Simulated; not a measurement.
MgBr2 as a 1T monolayer at its r2SCAN geometry, run at 2 levels of theory. Values at 0 K without nuclear motion; no magnetic order is allowed, and the phase may be a hypothetical one.

The HSE06+SOC input:
```yaml
crystal:
  lattice:
    - [3.8513675399, 0.0, 0.0]
    - [-1.92568377, 3.3353821289, 0.0]
    - [0.0, 0.0, 29.87882194]
  atoms:
    - { symbol: Mg, position: [0.0, 0.0, 0.3012166952] }
    - { symbol: Br, position: [0.3333333333, 0.6666666667, 0.3513112544] }
    - { symbol: Br, position: [0.6666666667, 0.3333333333, 0.251122136] }
  periodic: [true, true, false]
kpoints:
  mp_grid: { grid: [6, 6, 1] }
  band_path:
    path: [[0.0, 0.0, 0.0], [0.5, 0.0, 0.0], [0.3333333333, 0.3333333333, 0.0]]
    npoints: 1
hamiltonian:
  xc: hse06
scf:
  occupations: { method: fixed }
  n_extra_bands: 8
magnetization:
  noncollinear: true
  spin_orbit: true
output:
  eigenvalues: true
```

Main results, then, where recorded, the levels near the gap in eV from the Fermi energy (columns number the bands from 0), one row a point of the path (Γ, M, K):
```
Crystal: 3 atoms, lattice volume = 383.817 Å³
Symmetry: 12 space group operations + 12 with time reversal
Magnetic group: BNS 164.86 (UNI 1316)
```
```
Basis set: ecut = 420 eV, 7551 PW (Γ)
Bands: 32, of which v1, the nominal top of the filled ones, is band 24 counted from 1 (23 counted from 0)
k-points: 7 of 36
Exchange kernel: α = 0.2500, screened, ω = 0.2079 Å⁻¹, Wigner–Seitz truncation, v(0) = 1046.6695 eV·Å³, q-mesh 6×6×1
hybrid outer 1: dexx = +4.378e-3 eV, tail = 6.11e-5 eV
hybrid outer 2: dexx = +2.549e-7 eV, tail = 2.14e-7 eV, Δε = 6.35e-3 eV
Free energy (F): -7497.540147 eV
Fermi energy:    -8.024729 eV
```
```tsv
band_18	band_19	band_20	band_21	band_22	band_23	band_24	band_25	band_26	band_27	band_28	band_29
-0.368	-0.368	-0.232	-0.232	0.000	0.000	5.880	5.880	7.053	7.053	7.828	7.828
-1.237	-1.237	-0.891	-0.891	-0.508	-0.508	6.514	6.514	7.867	7.867	8.397	8.397
-1.985	-1.985	-0.857	-0.857	-0.765	-0.765	7.539	7.539	9.286	9.286	9.313	9.313
```

The HSE06+SOC gap is direct at Γ: 5.88 eV.

Q: In the first input these blocks are replaced (the band path and keys that only write files left aside):
```yaml
hamiltonian:
  xc: pbe0
scf:
  occupations: { method: fixed }
  n_extra_bands: 4
output:
  forces: true
  stress: true
  eigenvalues: true
```
(magnetization left out)
What comes out?

A:
```
Basis set: ecut = 420 eV, 7551 PW (Γ)
Bands: 16, of which v1, the nominal top of the filled ones, is band 12 counted from 1 (11 counted from 0)
k-points: 7 of 36
Exchange kernel: α = 0.2500, full range, Wigner–Seitz truncation, v(0) = 19596.9830 eV·Å³, q-mesh 6×6×1
hybrid outer 1: dexx = +6.300e-3 eV, tail = 6.06e-5 eV
hybrid outer 2: dexx = +6.734e-7 eV, tail = 4.38e-8 eV, Δε = 3.65e-3 eV, ΔF = 1.98e-3 eV/Å
Free energy (F): -7498.950142 eV
Fermi energy:    -8.594614 eV
--- Forces (eV/Å), atoms counted from 1 ---
  atom   1  Mg      0.00000      0.00000      0.00000
  atom   2  Br      0.00000      0.00000    -0.02062
  atom   3  Br      0.00000      0.00000      0.02062
--- 2D stress c σ (N/m, compression-positive) ---
       -0.017463       0.000000       0.000000
        0.000000      -0.017463       0.000000
        0.000000       0.000000       0.000000
  P = ½ c Tr σ = -0.0175 N/m
```
```tsv
band_9	band_10	band_11	band_12	band_13	band_14
-0.363	0.000	0.000	6.780	7.955	8.583
-1.194	-0.603	-0.438	7.445	8.786	9.322
-1.826	-0.652	-0.652	8.488	10.234	10.234
```
With PBE0 the gap is 6.78 eV and direct, at Γ. The mean stress, 0.0 N/m, is small, and the program warns that its thresholds are loose for a hybrid's stress.

Totals of different functionals, or with and without spin-orbit coupling, can't be compared.

Only the levels marked +SOC include spin-orbit coupling.

The meshes of the hybrids are coarse, so their gaps aren't converged to the digits shown.

For some runs the program warns that the potential is rough where the density is thin, which bears on empty states near the vacuum.

Time and hardware: 5 timed runs behind this (inputs of 3 atoms) took 5.6 to 75 s of wall time each (median 38 s), on 2 threads of AMD EPYC 7R13 (Zen 3), plus one NVIDIA H100 GPU for 4 of the runs. Among them: PBE band structure, 5.6 s on 2 threads; PBE relaxation, 34 s on one NVIDIA H100 GPU, with 2 threads; r2SCAN relaxation, 38 s on one NVIDIA H100 GPU, with 2 threads; PBE0 single point, 58 s on one NVIDIA H100 GPU, with 2 threads. The times give a sense of scale, and aren't a controlled comparison. The hosts were shared with other jobs. The program was a development build.
